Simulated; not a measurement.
These are results of an electronic-structure code, DFT PBE, scalar-relativistic, plane waves, PAW, not measurements. The screen uses 420 eV, coarse Γ-centred meshes (up to 0.6 Å⁻¹ on the start cell), Gaussian smearing of 0.2 eV, tolerances of 0.08 eV/Å and 0.8 GPa and 16 steps at most, with the symmetry of each start kept. No spin polarisation. Energies are free energies per atom, good to about 0.1 eV/atom between metallic cells, end volumes are rough, and groups of ends are read at 0.1 Å.

Two unrelaxed guesses for Ca4Ge2N:

A.

```xyz
7
Lattice="-2.0878 2.0878 6.8092 2.0878 -2.0878 6.8092 2.0878 2.0878 -6.8092" Properties=species:S:1:pos:R:3 pbc="T T T"
Ca    0.0000    2.0878    0.0000
Ca    2.0878    0.0000    0.0000
Ca    0.0000    0.0000    2.0878
Ca    0.0000    0.0000   11.5306
Ge    0.0000    0.0000    4.8178
Ge    0.0000    0.0000    8.8007
N     0.0000    0.0000    0.0000
```

B.

```xyz
7
Lattice="-2.2500 2.2500 7.3000 2.2500 -2.2500 7.3000 2.2500 2.2500 -7.3000" Properties=species:S:1:pos:R:3 pbc="T T T"
Ca    0.0000    2.2500    0.0000
Ca    2.2500    0.0000    0.0000
Ca    0.0000    0.0000    2.3360
Ca    0.0000    0.0000   12.2640
Ge    0.0000    0.0000    9.4170
Ge    0.0000    0.0000    5.1830
N     0.0000    0.0000    0.0000
```

Question: Compare their energies before and after the relaxation.

Answer: As given, B is lower by 0.64 eV/atom. Relaxed, both fall into the same structure. A goes from I4/mmm at 17.0 Å³/atom to I4/mmm at 24.8 Å³/atom and gains 0.78 eV/atom. B goes from I4/mmm at 21.1 Å³/atom to I4/mmm at 24.6 Å³/atom and gains 0.14 eV/atom. The closest pair in A goes from Ca–N at 2.09 Å to Ca–N at 2.41 Å. The closest pair in B goes from Ca–N at 2.25 Å to Ca–N at 2.39 Å. At the end, in A: Ca on a site of symmetry mmm is surrounded by 2 N at 2.44 Å and 4 Ge at 3.06 Å; around Ge lie 5 Ca at 3.06 Å, 4 Ca at 3.49 Å, 1 Ge at 3.72 Å and 4 N at 3.91 Å; around N lie 6 Ca at 2.41–2.44 Å and 8 Ge at 3.91 Å; 1 more site not described.

Timing: of two of the runs behind this (PBE cell relaxation; inputs of 7 atoms), the shorter needed 72 s of wall time and the longer 88 s, on one thread of Intel Xeon at 2.7 GHz. Launch command: `dft run input.yaml --threads 1 --pin off --max-ram 2560MiB --backend cpu --events-out ev --progress --plain --runs-dir out`. The hosts were shared, so the times are rough. The program was a development build.
